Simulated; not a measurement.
# HfS2 (1T (CdI2) bulk type): Wannier functions and tight-binding models, part 2 of 4

Aim: build maximally localised Wannier functions for HfS2 (1T (CdI2) bulk type) from several sets of trial orbitals, and check spreads and centres, and how well the models interpolate the bands. The runs, in order: PBE, anion s p, 6×6×4; PBE, anion s p, 6×6×2; PBE, anion s p, 12×12×4; PBE, anion p, 6×6×4; PBE, metal d and anion p, 6×6×4; PBE, metal d and anion p, disentangled, 6×6×4; PBE, metal d, 6×6×4; r2SCAN, anion s p, 6×6×4; r2SCAN, metal d and anion p, 6×6×4; HSE06, anion s p, 6×6×4; HSE06, metal d and anion p, disentangled, 6×6×4 (level, trial orbitals, Wannier mesh).

Plane waves, PAW; no spin-orbit coupling unless a run is so named. Earlier steps stand in the parts before.

### Step 5. PBE, anion p, 6×6×4

Contents of input.yaml:

```yaml
crystal:
  lattice:
    - [3.6302959557, 0.0, 0.0]
    - [-1.8151479779, 3.1439285209, 0.0]
    - [0.0, 0.0, 5.8783581771]
  atoms:
    - { symbol: Hf, position: [0.0, 0.0, 0.0] }
    - { symbol: S, position: [0.3333333333, 0.6666666667, 0.2446279701] }
    - { symbol: S, position: [0.6666666667, 0.3333333333, 0.7553720299] }
kpoints:
  mp_grid: { grid: [6, 6, 4] }
  band_path:
    path:
      - [[0.0, 0.0, 0.0], [0.5, -1.620956220467e-18, -1.01012625835e-33], [0.3333333333333, 0.3333333333333, 1.212883288566e-33], [0.0, 0.0, 0.0], [1.669981055873e-50, 9.452354627684e-51, 0.5], [0.5, -1.620956220467e-18, 0.5], [0.3333333333333, 0.3333333333333, 0.5], [1.669981055873e-50, 9.452354627684e-51, 0.5]]
      - [[0.5, -1.620956220467e-18, 0.5], [0.5, -1.620956220467e-18, -1.01012625835e-33]]
      - [[0.3333333333333, 0.3333333333333, 0.5], [0.3333333333333, 0.3333333333333, 1.212883288566e-33]]
    npoints: 10
hamiltonian:
  xc: pbe
scf:
  occupations: { method: fixed }
  n_extra_bands: 6
output:
  forces: false
  stress: false
  eigenvalues: true
  wannier:
    kmesh: [6, 6, 4]
    projections: [{ species: S, l: p, shell: 3 }]
    minimise: true
    write_hr: true
    conv_tol: 1.0e-08
    max_iter: 3000
  write_density: true
  write_potential: true
  elf: true
  volumetric_format: npy
```

The run is started by

```console
dft run input.yaml --threads 4 --pin off --max-ram 3686MiB --backend cpu --events-out ev --progress --plain --runs-dir out
```

The log of the run:

```text
Warning: RAYON_NUM_THREADS=4 ignored (pool sized by the plan → 4); use --threads N
scf.n_extra_bands = 6 over 19 filled bands (N_el = 38.0): the run solves 25 bands
Engine: dft, x86_64-unknown-linux-gnu
Pseudopotentials: kind: paw
Pseudopotential: Hf, paw, valence charge 26, recommended cutoff 420 eV (normal), Hf.paw
Pseudopotential: S, paw, valence charge 6, recommended cutoff 420 eV (normal), S.paw
Functional definition: PBE
  parameter kappa = 0.804
  parameter beta = 0.06672455060314922
  exchange = pbe_x(kappa = kappa, mu = beta*pi^2/3)
  correlation = pbe_c(beta = beta)
Crystal: 3 atoms, lattice volume = 67.092 Å³
Basis set: ecut = 420 eV, 1315 PW (Γ)
Bands: 25, of which v1, the nominal top of the filled ones, is band 19 counted from 1 (18 counted from 0)
Symmetry: 12 space group operations
Space group: P-3m1 (ITA 164), of the structure as read, at distance tolerance 4.1e-5 Å
k-points: 24 of 144
Non-local potential: Hf, projectors of the file, l = 0: 3, l = 1: 2, l = 2: 2, l = 3: 3
Non-local potential: S, projectors of the file, l = 0: 2, l = 1: 2, l = 2: 2
PAW form: soft (Blöchl's): semilocal exchange-correlation on the pseudo side does not see the compensation charge
PAW one-centre angular grid: Hf, 590 points (default); XC on 64 Gauss nodes
PAW one-centre angular grid: S, 110 points (default); XC on 64 Gauss nodes
Initial density: superposition of atomic densities (neutral atoms: chi_scale 0, normalization atom), corrected by the library's trained network
Initial wavefunctions: pseudopotential atomic-orbital guess
Functional: x = pbe(κ = 0.804, μ = 0.2195149727645171), c = pbe(β = 0.06672455060314922)
SCF iter   1: F=—  HF=-17530.159811 eV  |F-HF|=—  |Δ(HF+E_count)|=         —  Δρ=1.38e-3  dr2=6.19e-4  ethr=1.77e-3  ⟨swp⟩=5.0  Hψ=2236  notcnv=0  defer=92
preconditioner: auto → Resta (q_TF=auto, 2.482 Å⁻¹)  ε∞=4.8  [insulator: Δε(μ)=1.040 eV  Ē_g=12.771 eV  n_scr=22 (ndim 8)  ℏωp=24.8 eV  f_vac=0.071  ε∞_Penn≈4.8]
SCF iter   2: F=—  HF=-17530.159334 eV  |F-HF|=—  |Δ(HF+E_count)|=   4.77e-4  Δρ=8.37e-4  dr2=2.54e-4  ethr=1.63e-6  ⟨swp⟩=2.7  Hψ=1331  notcnv=0  defer=93
SCF iter   3: F=—  HF=-17530.159673 eV  |F-HF|=—  |Δ(HF+E_count)|=   3.39e-4  Δρ=2.16e-4  dr2=9.99e-5  ethr=6.70e-7  ⟨swp⟩=2.0  Hψ=866  notcnv=0  defer=92
SCF iter   4: F=—  HF=-17530.159657 eV  |F-HF|=—  |Δ(HF+E_count)|=   1.60e-5  Δρ=9.22e-5  dr2=1.58e-5  ethr=2.63e-7  ⟨swp⟩=2.0  Hψ=661  notcnv=0  defer=27
SCF iter   5: F=—  HF=-17530.159661 eV  |F-HF|=—  |Δ(HF+E_count)|=   4.18e-6  Δρ=4.27e-5  dr2=2.22e-6  ethr=4.16e-8  ⟨swp⟩=2.0  Hψ=726  notcnv=0  defer=27
SCF iter   6: F=—  HF=-17530.159661 eV  |F-HF|=—  |Δ(HF+E_count)|=   1.48e-7  Δρ=1.65e-5  dr2=1.76e-7  ethr=5.86e-9  ⟨swp⟩=2.0  Hψ=1001  notcnv=0  defer=27
SCF iter   7: F=-17530.159661 eV  HF=-17530.159661 eV  |F-HF|=5.11e-8  |Δ(HF+E_count)|=   7.28e-8  Δρ=7.55e-6  dr2=5.08e-8  ethr=2.63e-10  ⟨swp⟩=7.9  Hψ=2247  notcnv=0
SCF 1 converged in 7 iterations: F = -17530.159661 eV  dr2 = 5.08e-8
NSCF: frozen V_eff on 93 k-points
NSCF: frozen V_eff on 27 k-points
the Wannier pass solved 27 of the 144 points of its mesh, and has the states at the others by symmetry: states obtained by the crystal's operations at points that were solved too leave a residual of 3.64e-13 eV (read by the count's bands and the next), within 1.11e-5 eV
SCF converged after 7 iterations
Free energy (F): -17530.159661 eV
Harris-Foulkes:  -17530.159661 eV  (|F-HF|=5.11e-8)
Internal energy: -17530.159661 eV  (E = F + TS)
E sigma→0 (E₀):  -17530.159661 eV
Fermi energy:    9.052849 eV
--- Per-component energies (eV) ---
  E_band       = -209.960829
  E_kinetic    = 634.750230
  E_local      = -8203.420305  (includes V_loc(G=0)·N_el)
  E_nonlocal   = -1186.832853
  E_hartree    = 3785.712403
  E_xc         = -494.253835
  E_vxc        = -440.998281  (∫ρ·V_xc dr)
  E_paw        = -8127.444232  (= ΣΔE_a)
  E_vpaw       = 1415.122967  (= ΣTr[D̂ρ^β])
  E_aug_tail   = 0.000002  (compensation charges beyond the density's cutoff)
  E_ewald      = -3938.671071
  E_smearing   = -0.000000  (= −TS)
  E_closure    = 0.000000  (closes the sum)
  Σ components = -17530.159661   (vs F -17530.159661, Δ=0.00e0)
--- Band table (eV; the first three rows and the last of 24) ---
  k-point 0: bands = ["-52.9921", "-21.6826", "-21.5663", "-21.5663", "-4.1087", "-3.1143", "-2.9499", "-2.9307", "-2.9307", "-2.9228", "-2.9228", "-2.9083", "-2.1870", "4.2559", "6.2031", "6.2031", "8.9411", "8.9411", "9.0528", "10.9800", "10.9800", "11.6251", "14.4279", "14.4279", "14.5482"]
  k-point 1: bands = ["-52.9921", "-21.6827", "-21.5663", "-21.5663", "-4.0071", "-3.1447", "-2.9499", "-2.9307", "-2.9307", "-2.9228", "-2.9228", "-2.9083", "-2.3420", "4.7093", "6.2228", "6.2228", "8.1837", "8.8739", "8.8739", "10.9584", "10.9584", "11.8102", "14.6343", "14.6343", "14.9452"]
  k-point 2: bands = ["-52.9921", "-21.6828", "-21.5663", "-21.5663", "-3.8761", "-3.2014", "-2.9499", "-2.9307", "-2.9307", "-2.9227", "-2.9227", "-2.9083", "-2.4954", "5.3853", "6.2431", "6.2431", "7.2184", "8.8080", "8.8080", "10.9364", "10.9364", "11.8891", "14.8622", "14.8622", "15.2103"]
  k-point 23: bands = ["-52.9848", "-21.7012", "-21.7012", "-21.6394", "-3.0298", "-3.0298", "-2.9384", "-2.9345", "-2.9307", "-2.9307", "-2.9136", "-2.4101", "-2.4101", "5.2825", "5.2913", "5.2913", "6.8186", "7.2099", "7.2099", "11.7756", "12.3606", "12.3606", "15.2649", "15.2649", "17.3048"]
Wannier search: line search 1 of at most 3000: gauge-dependent spread (as the search counts it) 0.4418621 Å², largest recent change 3.3e-2 Å² and fall left 1.6e-5 Å² against conv_tol 1.0e-8 Å², 0 stops escaped
WARN: <dir> 32 periodic images of 32 elements of H(R) lie 4.88e-4 to 1.95e-3 Å beyond their element's nearest image, near the 9.77e-4 Å window within which an element is shared among its images; whether they share it moves the interpolated H(k) by 2.2e-2 eV (Frobenius norm, root mean square over the Brillouin zone); at the model's own mesh points H(k) does not change
```

Wall time 1.6 s (4 threads of Intel Xeon Platinum 8488C (Sapphire Rapids), shared host); peak memory 0.42 GiB.

wannier.win, as written (k points left out):

```
! dft wannier90 interface
! projections by site (counted from 0) and shell: 1 3P, 2 3P
! states of the run's bands (counted from 1): 14-19
! their least projectability: 0.6987
num_bands = 6
num_wann  = 6
num_iter  = 2000
conv_tol = 1e-8
conv_window = 5
guiding_centres = true
write_hr = true

begin unit_cell_cart
Ang
  3.6302959557045567  2.8867584945246984e-11  0.0
  -1.8151479778772783  3.1439285208816194  0.0
  0.0  0.0  5.8783581771
end unit_cell_cart

begin atoms_frac
Hf  0.0  0.0  0.0
S  0.3333333333333333  0.6666666666666666  0.2446279701
S  0.6666666666666666  0.3333333333333333  0.7553720299
end atoms_frac

mp_grid = 6 6 4
```

wannier.win names the bands that the functions span: 14-19 (counted from 1; 19 are filled).

The head of wannier.spreads.toml:

```toml
omega_i_ang2 = 13.471524855713028
omega_d_ang2 = 0.025763130598254233
omega_od_ang2 = 0.41575957953199955
omega_total_ang2 = 13.913047565843282
least_projectability = 0.6986841695703706
b_vectors_match_mmn = true
n_iter = 26
converged = true
rejected_fitted_steps = 0
```

The functions (centres in Å, on-site energies from the top of the filled bands):

```
n       x      y      z  spread (Å²)  on-site (eV)  nearest atoms  distance (Å)
1   0.004  2.097  1.241        2.320        -2.384             S2          0.20
2  -0.045  2.144  1.163        2.318        -2.641             S2          0.28
3   0.040  2.046  1.163        2.318        -2.642             S2          0.28
4   1.819  1.047  4.638        2.320        -2.384             S3          0.20
5   1.770  0.999  4.715        2.318        -2.641             S3          0.28
6   1.854  1.098  4.715        2.318        -2.642             S3          0.28
```

The largest hoppings ⟨m, 0|H|n, R⟩, one of each Hermitian pair (signs follow the phases of the functions):

```
m  n       R  distance (Å)  t (eV)
6  3   1 1 1          4.71   0.417
3  3   1 1 0          3.63   0.379
6  6   0 1 0          3.63   0.378
1  4  0 1 -1          3.25   0.359
3  5  1 1 -1          4.73   0.349
6  2  1 -1 1          4.73  -0.348
4  1   0 0 1          3.25   0.346
4  1   1 0 1          3.25   0.346
```

Interpolated bands at the corners of the path, eV from the top of the filled bands:

```
point     e1     e2     e3     e4     e5     e6
    Γ  -4.81  -2.86  -2.86  -0.12  -0.12  -0.01
    M  -4.92  -2.91  -2.56  -2.54  -2.00  -1.38
    K  -4.09  -3.58  -3.58  -2.20  -2.20  -1.70
    Γ  -4.81  -2.86  -2.86  -0.12  -0.12  -0.01
    A  -3.68  -2.82  -2.82  -1.85  -0.26  -0.26
    L  -5.04  -3.54  -2.70  -2.40  -1.13  -0.93
    H  -3.78  -3.77  -3.77  -2.25  -1.86  -1.86
    A  -3.68  -2.82  -2.82  -1.85  -0.26  -0.26
    L  -5.04  -3.54  -2.70  -2.40  -1.13  -0.93
    M  -4.92  -2.91  -2.56  -2.54  -2.00  -1.38
    H  -3.78  -3.77  -3.77  -2.25  -1.86  -1.86
    K  -4.09  -3.58  -3.58  -2.20  -2.20  -1.70
```

Along the path each interpolated band stays within 0.01, 0.06, 0.04, 0.05, 0.06, 0.05 eV of the nearest computed level, from the lowest band up.

### Step 6. PBE, metal d and anion p, 6×6×4

input.yaml, as its differences from that of step 5:

```diff
@@ -28,3 +28,3 @@
     kmesh: [6, 6, 4]
-    projections: [{ species: S, l: p, shell: 3 }]
+    projections: [{ species: Hf, l: d, shell: 5 }, { species: S, l: p, shell: 3 }]
     minimise: true
@@ -33,5 +33 @@
     max_iter: 3000
-  write_density: true
-  write_potential: true
-  elf: true
-  volumetric_format: npy
```

The run is started by

```console
dft run input.yaml --threads 4 --pin off --max-ram 3686MiB --backend cpu --events-out ev --progress --plain --runs-dir out
```

The log of the run:

```text
Warning: RAYON_NUM_THREADS=4 ignored (pool sized by the plan → 4); use --threads N
scf.n_extra_bands = 6 over 19 filled bands (N_el = 38.0): the run solves 25 bands
Engine: dft, x86_64-unknown-linux-gnu
Pseudopotentials: kind: paw
Pseudopotential: Hf, paw, valence charge 26, recommended cutoff 420 eV (normal), Hf.paw
Pseudopotential: S, paw, valence charge 6, recommended cutoff 420 eV (normal), S.paw
Functional definition: PBE
  parameter kappa = 0.804
  parameter beta = 0.06672455060314922
  exchange = pbe_x(kappa = kappa, mu = beta*pi^2/3)
  correlation = pbe_c(beta = beta)
Crystal: 3 atoms, lattice volume = 67.092 Å³
Basis set: ecut = 420 eV, 1315 PW (Γ)
Bands: 25, of which v1, the nominal top of the filled ones, is band 19 counted from 1 (18 counted from 0)
Symmetry: 12 space group operations
Space group: P-3m1 (ITA 164), of the structure as read, at distance tolerance 4.1e-5 Å
k-points: 24 of 144
Non-local potential: Hf, projectors of the file, l = 0: 3, l = 1: 2, l = 2: 2, l = 3: 3
Non-local potential: S, projectors of the file, l = 0: 2, l = 1: 2, l = 2: 2
PAW form: soft (Blöchl's): semilocal exchange-correlation on the pseudo side does not see the compensation charge
PAW one-centre angular grid: Hf, 590 points (default); XC on 64 Gauss nodes
PAW one-centre angular grid: S, 110 points (default); XC on 64 Gauss nodes
Initial density: superposition of atomic densities (neutral atoms: chi_scale 0, normalization atom), corrected by the library's trained network
Initial wavefunctions: pseudopotential atomic-orbital guess
Functional: x = pbe(κ = 0.804, μ = 0.2195149727645171), c = pbe(β = 0.06672455060314922)
SCF iter   1: F=—  HF=-17530.159811 eV  |F-HF|=—  |Δ(HF+E_count)|=         —  Δρ=1.38e-3  dr2=6.19e-4  ethr=1.77e-3  ⟨swp⟩=5.0  Hψ=2236  notcnv=0  defer=92
preconditioner: auto → Resta (q_TF=auto, 2.482 Å⁻¹)  ε∞=4.8  [insulator: Δε(μ)=1.040 eV  Ē_g=12.771 eV  n_scr=22 (ndim 8)  ℏωp=24.8 eV  f_vac=0.071  ε∞_Penn≈4.8]
SCF iter   2: F=—  HF=-17530.159334 eV  |F-HF|=—  |Δ(HF+E_count)|=   4.77e-4  Δρ=8.37e-4  dr2=2.54e-4  ethr=1.63e-6  ⟨swp⟩=2.7  Hψ=1331  notcnv=0  defer=93
SCF iter   3: F=—  HF=-17530.159673 eV  |F-HF|=—  |Δ(HF+E_count)|=   3.39e-4  Δρ=2.16e-4  dr2=9.99e-5  ethr=6.70e-7  ⟨swp⟩=2.0  Hψ=866  notcnv=0  defer=92
SCF iter   4: F=—  HF=-17530.159657 eV  |F-HF|=—  |Δ(HF+E_count)|=   1.60e-5  Δρ=9.22e-5  dr2=1.58e-5  ethr=2.63e-7  ⟨swp⟩=2.0  Hψ=661  notcnv=0  defer=27
SCF iter   5: F=—  HF=-17530.159661 eV  |F-HF|=—  |Δ(HF+E_count)|=   4.18e-6  Δρ=4.27e-5  dr2=2.22e-6  ethr=4.16e-8  ⟨swp⟩=2.0  Hψ=726  notcnv=0  defer=27
SCF iter   6: F=—  HF=-17530.159661 eV  |F-HF|=—  |Δ(HF+E_count)|=   1.48e-7  Δρ=1.65e-5  dr2=1.76e-7  ethr=5.86e-9  ⟨swp⟩=2.0  Hψ=1001  notcnv=0  defer=27
SCF iter   7: F=-17530.159661 eV  HF=-17530.159661 eV  |F-HF|=5.11e-8  |Δ(HF+E_count)|=   7.28e-8  Δρ=7.55e-6  dr2=5.08e-8  ethr=2.63e-10  ⟨swp⟩=7.9  Hψ=2247  notcnv=0
SCF 1 converged in 7 iterations: F = -17530.159661 eV  dr2 = 5.08e-8
NSCF: frozen V_eff on 93 k-points
NSCF: frozen V_eff on 27 k-points
the Wannier pass solved 27 of the 144 points of its mesh, and has the states at the others by symmetry: states obtained by the crystal's operations at points that were solved too leave a residual of 3.64e-13 eV (read by the count's bands and the next), within 1.11e-5 eV
NSCF: frozen V_eff on 27 k-points
the Wannier pass solved 27 of the 144 points of its mesh, and has the states at the others by symmetry: states obtained by the crystal's operations at points that were solved too leave a residual of 5.15e-13 eV (read by the count's bands and the next), within 1.11e-5 eV
SCF converged after 7 iterations
Free energy (F): -17530.159661 eV
Harris-Foulkes:  -17530.159661 eV  (|F-HF|=5.11e-8)
Internal energy: -17530.159661 eV  (E = F + TS)
E sigma→0 (E₀):  -17530.159661 eV
Fermi energy:    9.052849 eV
--- Per-component energies (eV) ---
  E_band       = -209.960829
  E_kinetic    = 634.750230
  E_local      = -8203.420305  (includes V_loc(G=0)·N_el)
  E_nonlocal   = -1186.832853
  E_hartree    = 3785.712403
  E_xc         = -494.253835
  E_vxc        = -440.998281  (∫ρ·V_xc dr)
  E_paw        = -8127.444232  (= ΣΔE_a)
  E_vpaw       = 1415.122967  (= ΣTr[D̂ρ^β])
  E_aug_tail   = 0.000002  (compensation charges beyond the density's cutoff)
  E_ewald      = -3938.671071
  E_smearing   = -0.000000  (= −TS)
  E_closure    = 0.000000  (closes the sum)
  Σ components = -17530.159661   (vs F -17530.159661, Δ=0.00e0)
--- Band table (eV; the first three rows and the last of 24) ---
  k-point 0: bands = ["-52.9921", "-21.6826", "-21.5663", "-21.5663", "-4.1087", "-3.1143", "-2.9499", "-2.9307", "-2.9307", "-2.9228", "-2.9228", "-2.9083", "-2.1870", "4.2559", "6.2031", "6.2031", "8.9411", "8.9411", "9.0528", "10.9800", "10.9800", "11.6251", "14.4279", "14.4279", "14.5482"]
  k-point 1: bands = ["-52.9921", "-21.6827", "-21.5663", "-21.5663", "-4.0071", "-3.1447", "-2.9499", "-2.9307", "-2.9307", "-2.9228", "-2.9228", "-2.9083", "-2.3420", "4.7093", "6.2228", "6.2228", "8.1837", "8.8739", "8.8739", "10.9584", "10.9584", "11.8102", "14.6343", "14.6343", "14.9452"]
  k-point 2: bands = ["-52.9921", "-21.6828", "-21.5663", "-21.5663", "-3.8761", "-3.2014", "-2.9499", "-2.9307", "-2.9307", "-2.9227", "-2.9227", "-2.9083", "-2.4954", "5.3853", "6.2431", "6.2431", "7.2184", "8.8080", "8.8080", "10.9364", "10.9364", "11.8891", "14.8622", "14.8622", "15.2103"]
  k-point 23: bands = ["-52.9848", "-21.7012", "-21.7012", "-21.6394", "-3.0298", "-3.0298", "-2.9384", "-2.9345", "-2.9307", "-2.9307", "-2.9136", "-2.4101", "-2.4101", "5.2825", "5.2913", "5.2913", "6.8186", "7.2099", "7.2099", "11.7756", "12.3606", "12.3606", "15.2649", "15.2649", "17.3048"]
Wannier search: line search 1 of at most 3000: gauge-dependent spread (as the search counts it) 2.2162532 Å², largest recent change 6.6e-1 Å² and fall left 3.0e-3 Å² against conv_tol 1.0e-8 Å², 0 stops escaped
WARN: <dir> 88 periodic images of 88 elements of H(R) lie 4.88e-4 to 1.95e-3 Å beyond their element's nearest image, near the 9.77e-4 Å window within which an element is shared among its images; whether they share it moves the interpolated H(k) by 1.8e-2 eV (Frobenius norm, root mean square over the Brillouin zone); at the model's own mesh points H(k) does not change
```

Run time: 2.8 s. Hardware: 4 threads of Intel Xeon Platinum 8488C (Sapphire Rapids), shared host; peak memory 0.45 GiB.

wannier.win names the bands that the functions span: 14-22, combinations of 23-26 (counted from 1; 19 are filled). Combinations are drawn from entangled bands, so such a model needn't follow any one band.

The head of wannier.spreads.toml:

```toml
omega_i_ang2 = 24.96709382678057
omega_d_ang2 = 0.013198320695743709
omega_od_ang2 = 2.076636864625886
omega_total_ang2 = 27.0569290121022
least_projectability = 0.3228052860504295
b_vectors_match_mmn = true
n_iter = 51
converged = true
rejected_fitted_steps = 2
```

The functions (centres in Å, on-site energies from the top of the filled bands):

```
 n       x      y      z  spread (Å²)  on-site (eV)  nearest atoms  distance (Å)
 1   0.000  0.000  0.000        2.250         2.074            Hf1          0.00
 2   0.000  0.000  0.000        4.122         3.794            Hf1          0.00
 3   0.000  0.000  0.000        4.115         3.792            Hf1          0.00
 4   0.000  0.000  0.000        2.252         2.074            Hf1          0.00
 5   0.000  0.000  0.000        2.250         2.074            Hf1          0.00
 6  -0.003  2.097  1.509        2.012        -1.340             S2          0.07
 7   0.018  2.121  1.365        2.013        -1.520             S2          0.08
 8  -0.015  2.069  1.365        2.009        -1.528             S2          0.08
 9   1.813  1.046  4.370        2.012        -1.340             S3          0.07
10   1.830  1.021  4.513        2.013        -1.520             S3          0.08
11   1.803  1.077  4.513        2.008        -1.528             S3          0.08
```

The largest hoppings ⟨m, 0|H|n, R⟩, one of each Hermitian pair (signs follow the phases of the functions):

```
 m  n      R  distance (Å)  t (eV)
11  3  1 1 1          2.48  -1.618
 3  8  0 0 0          2.48   1.602
 7  2  1 1 0          2.48   1.419
10  2  1 0 1          2.48  -1.374
10  2  0 0 1          2.50  -1.112
 8  2  0 1 0          2.50  -1.067
11  2  0 0 1          2.50  -1.044
 7  2  0 1 0          2.50   1.043
```

Interpolated bands at the corners of the path, eV from the top of the filled bands (the lowest 3 left out):

```
point     e4     e5     e6    e7    e8    e9   e10   e11
    Γ  -0.12  -0.12  -0.01  1.92  1.92  2.56  5.36  5.36
    M  -2.54  -2.00  -1.38  1.17  3.98  4.00  6.40  7.79
    K  -2.20  -2.20  -1.70  2.51  3.65  3.65  5.61  5.61
    Γ  -0.12  -0.12  -0.01  1.92  1.92  2.56  5.36  5.36
    A  -1.85  -0.26  -0.26  1.87  1.87  2.82  5.80  5.80
    L  -2.40  -1.13  -0.93  1.02  3.96  4.05  5.83  7.55
    H  -2.25  -1.86  -1.86  2.71  3.30  3.30  6.20  6.20
    A  -1.85  -0.26  -0.26  1.87  1.87  2.82  5.80  5.80
    L  -2.40  -1.13  -0.93  1.02  3.96  4.05  5.83  7.55
    M  -2.54  -2.00  -1.38  1.17  3.98  4.00  6.40  7.79
    H  -2.25  -1.86  -1.86  2.71  3.30  3.30  6.20  6.20
    K  -2.20  -2.20  -1.70  2.51  3.65  3.65  5.61  5.61
```

Along the path each interpolated band stays within 0.02, 0.03, 0.02, 0.02, 0.02, 0.02, 0.06, 0.02, 0.04, 0.17, 1.21 eV of the nearest computed level, from the lowest band up.

Misses of an eV or more mean that the model does not follow those bands.

(Part 2 of 4 ends here.)
